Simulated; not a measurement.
TiTe:

```xyz
2
Lattice="3.6311 0.0000 0.0000 0.0000 3.6311 0.0000 0.0000 0.0000 3.6311" Properties=species:S:1:pos:R:3 pbc="T T T"
Ti    0.0000    0.0000    0.0000
Te    1.8155    1.8155    1.8155
```

The cell comes from a database or a generator and needn't be the stable form of this composition.

Base run:

```yaml
Program: an electronic-structure code
Functional: PBE
Potentials_or_basis: built-in PAW
Cutoff: 420 eV
Density_cutoff: 1680 eV
k_mesh: 7 × 7 × 7
Occupations: fermi-dirac, width 0.05 eV
Spin: no spin polarisation
```

Its results: band gap on the k mesh none (metal or under the smearing width); pressure -11.1 GPa.

Q: The run is repeated on the same cell with these changes: functional from PBE to LDA. What comes out?

A: Band gap on the k mesh none (metal or under the smearing width); pressure -16.1 GPa.

LDA binds more tightly than PBE, so the same cell stands under less pressure.

Caveats: the PAW data sets come from PBE, with cores solved anew for the run's functional, which leaves a small shift of forces and pressure (some runs).

Not every run made on this cell is shown here.

Wall-clock times with 2 atoms in the input: PBE single point, 0.89 s on one thread of Intel Xeon at 2.3 GHz; LDA band structure, 2.3 s on 2 threads of Arm Neoverse V1. Each time covers all that its run computed. The hosts were shared, so the times are rough. The program was a development build.
